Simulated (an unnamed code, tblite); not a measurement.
Al₂GaP₃: GFN1-xTB, run from Python

These are simulated results from tblite 0.8.0, not measurements. The cell was built from a prototype and was relaxed with r2SCAN in plane waves (unnamed code). It may be hypothetical. All runs are without spin polarisation.

Space group I-4m2 (No. 119), tetragonal; a = 3.869 Å, c = 16.402 Å in the conventional setting, 20.46 Å³ an atom. Al has 4 P at 2.37 Å; P has 4 Al at 2.37 Å; P has 2 Al at 2.37 Å and 2 Ga at 2.37 Å; Ga has 4 P at 2.37 Å.

tblite solves periodic systems at the zone centre alone, so the script builds a cluster of 3×3×1 conventional cells (108 atoms), which folds in a coarse mesh of k points.

The script, run.py:

```python
import json
from ase import Atoms
from ase.build import make_supercell
from ase.units import Bohr, GPa, Hartree
from tblite.interface import Calculator

atoms = Atoms(['Al', 'P', 'Al', 'P', 'Ga', 'P'],
              cell=[[-1.93462776, 1.93462776, 8.20096025], [1.93462776, -1.93462776, 8.20096025], [1.93462776, 1.93462776, -8.20096025]],
              scaled_positions=[[0.833556589, 0.833556589, 0.0], [0.25, 0.75, 0.5], [0.166443411, 0.166443411, 0.0], [0.583241164, 0.083241164, 0.5], [0.5, 0.5, 0.0], [0.916758836, 0.416758836, 0.5]],
              pbc=True)
cluster = make_supercell(atoms, [[0, 3, 3], [3, 0, 3], [1, 1, 0]])
calc = Calculator('GFN1-xTB', cluster.numbers, cluster.positions / Bohr, lattice=cluster.cell[:] / Bohr, periodic=cluster.pbc)
calc.set('temperature', 0.02 / Hartree)
calc.set('max-iter', 150)
res = calc.singlepoint()
levels = res.get('orbital-energies') * Hartree
nv = round(res.get('orbital-occupations').sum() / 2)
cells = len(cluster) // len(atoms)
out = {'energy_per_cell': res.get('energy') * Hartree / cells, 'homo': levels[nv - 1], 'lumo': levels[nv],
       'stress': (-res.get('virial') * Hartree / cluster.get_volume() / GPa).tolist(), 'charges': res.get('charges')[:len(atoms)].tolist(), 'electrons': 2 * nv / cells}
json.dump(out, open('results.json', 'w'))
for key, value in out.items():
    print(key, value)
```

Command: `python run.py`.

What it printed:

```
------------------------------------------------------------
  cycle        total energy    energy error   density error
------------------------------------------------------------
      1     -214.2626407612  -2.1446723E+02   4.6577988E-01
      2     -211.0722953270   3.1903454E+00   2.8189287E-01
      3     -208.9554557727   2.1168396E+00   3.5955107E-01
      4     -216.2590438672  -7.3035881E+00   4.1792195E-02
      5     -216.3231115829  -6.4067716E-02   1.8193210E-02
      6     -216.3506775252  -2.7565942E-02   6.8636869E-03
      7     -216.3521617133  -1.4841881E-03   4.4923296E-03
      8     -216.3520728236   8.8889650E-05   1.4910877E-03
      9     -216.3529875661  -9.1474246E-04   2.9329865E-04
     10     -216.3529858917   1.6743465E-06   2.3245302E-04
     11     -216.3529926728  -6.7810508E-06   9.3393946E-05
     12     -216.3529903935   2.2792645E-06   9.3636363E-05
     13     -216.3529934394  -3.0458922E-06   3.4413656E-06
     14     -216.3529934399  -4.4860826E-10   1.5847637E-06
------------------------------------------------------------

energy_per_cell -327.0702678899567
homo -8.923330475041576
lumo -8.405470823043107
stress [[5.607521055316424, -1.5351338343950842e-07, 2.6982203905669287e-07], [-1.535133833036777e-07, 5.607520323756384, 1.5590061204772867e-07], [2.698220390104884e-07, 1.5590061179753404e-07, 4.004495649021198]]
charges [0.13863913015330548, -0.15310534424887898, 0.1386415164109362, -0.16938627074901885, 0.21459714122310045, -0.16938552765930343]
electrons 24.0
```

The cycle table is in hartree for the whole cluster, and the lines after it are in eV (the energy for one cell). The printed stress is in GPa and positive in compression, and the pressure is its mean diagonal.

GFN1-xTB gives a gap of 0.52 eV. On the same cell, plane-wave PBE (unnamed code, 10×10×10 k points and the special points) gives a gap of 1.60 eV and r2SCAN a gap of 1.91 eV; on shared hosts these took about 35 and 79 core-seconds on the 6-atom cell. Semilocal gaps usually lie below measured ones. xTB was fitted to molecules, so gaps, charges and pressures of solids can be far off, and the gap also depends on the size of the cluster.

The same script was run on cells scaled at fixed shape and fractional coordinates:

```
volume (Å³/atom)  energy (meV/atom)  pressure (GPa, positive in compression)  gap (eV)
           18.01              189.3                                    21.59      2.35
           19.24               63.4                                    11.87      1.32
           20.46                0.0                                     5.07      0.52
           21.69              -21.7                                     1.57      0.00
           22.92              -19.1                                    -2.10      0.01
```

A Birch-Murnaghan fit puts the minimum at 22.10 Å³/atom, 8.0 % above the given cell, with a bulk modulus of 49.6 GPa at fixed shape.

xTB was fitted mostly to molecules, and a small cluster samples few k points, so gaps, pressures and kinks along a curve can be far from a solid's.
